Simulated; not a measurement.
These are results of DFT PBE, scalar-relativistic, plane waves, PAW, not measurements. The screen uses 420 eV, coarse Γ-centred meshes (up to 0.6 Å⁻¹ on the start cell), Gaussian smearing of 0.2 eV, tolerances of 0.08 eV/Å and 0.8 GPa and 16 steps at most, with the symmetry of each start kept. No spin polarisation. Energies are free energies per atom, good to about 0.1 eV/atom between metallic cells, end volumes are rough, and groups of ends are read at 0.1 Å.

Two unrelaxed guesses for B₄PdRu₂:

Cell 1.

```xyz
7
Lattice="-2.4692 2.4692 3.1861 2.4692 -2.4692 3.1861 2.4692 2.4692 -3.1861" Properties=species:S:1:pos:R:3 pbc="T T T"
B     1.0568    1.0568    0.0000
B     1.4124   -1.4124    3.1861
B     1.4124    1.4124    3.1861
B    -1.4124    1.4124    3.1861
Ru    0.0000    2.4692    1.5931
Ru    2.4692    0.0000    1.5931
Pd    0.0000    0.0000    0.0000
```

Cell 2.

```xyz
7
Lattice="4.2437 0.0000 0.0000 -2.1218 3.6751 0.0000 0.0000 0.0000 5.5065" Properties=species:S:1:pos:R:3 pbc="T T T"
B     0.0000    0.0000    0.8526
B     0.0000    0.0000    4.6539
B     0.0000    2.4501    2.7532
B     2.1218    1.2250    2.7532
Ru    0.0000    2.4501    0.0000
Ru    2.1218    1.2250    0.0000
Pd    0.0000    0.0000    2.7532
```

**Question.** Which is lower as given, and which after relaxing?

**Answer.** As given, cell 2 is lower by 2.49 eV/atom. Relaxed, cell 1 is lower by 1.08 eV/atom, so the order turns round. Cell 1 goes from I4/mmm at 11.1 Å³/atom to I4/mmm at 9.7 Å³/atom and gains 3.78 eV/atom. Cell 2 goes from P6/mmm at 12.3 Å³/atom to P6/mmm at 11.6 Å³/atom and gains 0.21 eV/atom. The closest pair in cell 1 goes from B–Pd at 1.49 Å to B–B at 1.75 Å. The closest pair in cell 2 goes from B–B at 1.71 Å to B–B at 1.62 Å. At the end: counting B atoms around Pd and Ru (those within 1.25 times the shortest such distance or 1.15 times the sum of covalent radii; a plus sign parts nearer from farther groups), cell 1 has Ru 8, Pd 4 and cell 2 has Ru 6+2, Pd 8. Cell 1 holds B–B units of three or more atoms (shortest 1.75 Å); cell 2 holds B–B pairs (shortest 1.62 Å).

Timing: of two of the runs behind this (PBE cell relaxation; inputs of 7 atoms), the shorter took 13 s of wall time and the longer 28 s, on one thread of Intel Xeon Platinum 8375C (Ice Lake). Launch command: `dft run input.yaml --threads 1 --pin off --max-ram 2560MiB --backend cpu --events-out ev --progress --plain --runs-dir out`. The hosts were shared with other jobs. The program was a development build.
